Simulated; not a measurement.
## SnS2 (CdCl2 type): the band gap by level of theory

All numbers come from an electronic-structure code. Simulation only: non-magnetic, and no claim that this is the phase found in nature.

SnS2 in the CdCl2 structure, relaxed with r2SCAN+rVV10. Space group R-3m (No. 166), trigonal; conventional cell a = 3.661 Å, c = 18.053 Å, 23.29 Å³ an atom. Around Sn lie 6 S at 2.57 Å; around S lie 3 Sn at 2.57 Å.

```xyz
3
Lattice="1.8307 1.0570 6.0176 -1.8307 1.0570 6.0176 0.0000 -2.1139 6.0176" Properties=species:S:1:pos:R:3 pbc="T T T"
Sn    0.0000    0.0000    0.0000
S     0.0000    0.0000    4.5554
S     0.0000    0.0000   13.4974
```

On this one geometry the levels give:
```csv
level,k mesh,gap (eV),kind,edges,least direct gap (eV),rough cost
LDA,8×8×8,0.89,indirect,Γ–S₀ (0.45) → F,1.08,7 core-seconds
PBE,8×8×8,1.11,indirect,Γ–S₀ (0.50) → F,1.30,7 core-seconds
PBE+SOC,8×8×8,1.11,indirect,Γ–S₀ (0.45) → F,1.30,40 core-seconds
r2SCAN,8×8×8,1.40,indirect,Γ–S₀ (0.45) → F,1.60,14 core-seconds
HSE06,6×6×6,1.95,indirect,Γ–S₀ (0.45) → F,2.18,7 core-minutes
HSE06+SOC,4×4×4,1.95,indirect,Γ–S₀ (0.45) → F,2.17,11 core-minutes
DDH-PBE0,6×6×6,1.98,indirect,Γ–S₀ (0.45) → F,2.19,9 core-minutes
PBE0,6×6×6,2.65,indirect,Γ–S₀ (0.45) → F,2.88,7 core-minutes
"G0W0@PBE (208 empty bands, 120 eV, 4×4×4)",4×4×4,1.94,–,Γ → F (mesh),–,4 core-minutes
"G0W0@PBE (517 empty bands, 220 eV, 4×4×4)",4×4×4,1.95,–,Γ → F (mesh),–,29 core-minutes
```
PBE, PBE+SOC: smearing of 0.02 eV; the others have fixed occupations.
Wave cutoffs: 420 eV, 500 eV (r2SCAN).
Points off the special ones are mesh points or PBE's searched band edges, reused at the other levels.
The G0W0 gap is PBE's gap over the path plus the quasiparticle shift read on the mesh. The G0W0 figures hold for the stated bands, cutoff and mesh and aren't extrapolated.
Costs come from shared machines and give only the order; PBE's includes the band path. The runs had 2 threads of Arm Neoverse V1, with other jobs on the host.

HSE06 gives an indirect gap of 1.95 eV, from Γ–S₀ (0.45 of the way from Γ) to F; the least direct gap is 2.18 eV at F. Spin-orbit coupling changes the PBE gap by -0.001 eV, to 1.11 eV.

Set against the finite-basis gap of 1.95 eV from G0W0@PBE (517 empty bands, 220 eV, 4×4×4), PBE's least gap plus the shift on the mesh, where the gap is 2.05 eV, the closest functional is HSE06, which differs by 0.00 eV, at about 30 times r2SCAN's rough cost; G0W0 itself took about 130 times r2SCAN's rough cost. The others: DDH-PBE0 +0.02, r2SCAN -0.55, PBE0 +0.70, PBE -0.84, LDA -1.06 eV. The yardstick's own error is a tenth of an eV or more. r2SCAN covers 35 % of the step from PBE to HSE06, while HSE06 needs about 30 times r2SCAN's rough cost (on a coarser mesh). Among these functionals the gap stays indirect.

Only the levels marked +SOC include spin-orbit coupling.

PBE's least gap lies off this mesh and is smaller, so the gaps on the mesh aren't the band edges.
